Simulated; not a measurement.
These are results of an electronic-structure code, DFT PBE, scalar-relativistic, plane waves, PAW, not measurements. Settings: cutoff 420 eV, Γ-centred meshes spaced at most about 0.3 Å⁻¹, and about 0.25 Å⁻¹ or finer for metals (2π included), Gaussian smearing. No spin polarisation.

All energies are static (0 K, no zero-point motion).

Compare these two cells of Lu₃F₂, each relaxed at this level.

1.

```
Lu F
1.0
     3.34428    0.00000    0.00000
     0.00000    3.34428    0.00000
     0.00000    0.00000    9.07918
Lu F
3 2
Direct
  0.00000 0.50000 0.35993
  0.50000 0.00000 0.64007
  0.50000 0.50000 0.00000
  0.50000 0.00000 0.26435
  0.00000 0.50000 0.73565
```

2.

```
Lu F
1.0
     4.48448    0.00000    0.00000
     0.00000    4.48448    0.00000
     0.00000    0.00000    6.44248
Lu F
3 2
Direct
  0.50000 0.00000 0.85736
  0.00000 0.50000 0.85736
  0.00000 0.00000 0.24653
  0.00000 0.00000 0.58055
  0.50000 0.50000 0.72820
```

Problem. Which form is favoured at zero pressure, and by what margin per atom?

Solution. Cell 1 is lower, by 54 meV/atom. Cell 1 has space group P-4m2 (No. 115), 20.3 Å³/atom and no gap on its mesh; cell 2 has space group P4mm (No. 99), 25.9 Å³/atom and no gap. Counting F atoms around Lu (those within 1.25 times the shortest such distance or 1.15 times the sum of covalent radii; a plus sign parts nearer from farther groups; the shortest distance is added where it is long for a bond; a slash parts the counts of unlike sites), cell 1 has Lu 4/4 from 2.9 Å and cell 2 has Lu 1/2+2. The denser one is the lower, and pressure would at first widen the difference. In cell 1, Lu on a site of symmetry 2mm has 4 F at 2.52 Å, 10 Lu at 3.34–3.67 Å and 1 F at 3.41 Å; Lu on a site of symmetry -4m2 is surrounded by 4 F at 2.93 Å, 4 Lu at 3.34 Å and 4 Lu at 3.67 Å; F has 4 Lu at 2.52 Å and 2 Lu at 2.93 Å. In cell 2, Lu on a site of symmetry 2mm has 2 F at 2.39 Å and 2 F at 2.86 Å; Lu on a site of symmetry 4mm is surrounded by 1 F at 2.15 Å; F on its first site has 1 Lu at 2.15 Å; 1 more site not described. Both come from invented guesses. The lowest form computed isn't among them: it has space group P-6m2 (No. 187), 22.3 Å³/atom and lies 5 meV/atom below the best shown.

In P-4m2, P4mm an odd number of electrons in the primitive cell allows no gap without spin; a larger cell or a magnetic state could open one. Cells relaxed within their symmetry can be saddle points. Some structure types and database cells were kept out of the candidates from the start, so a known form may be missing.
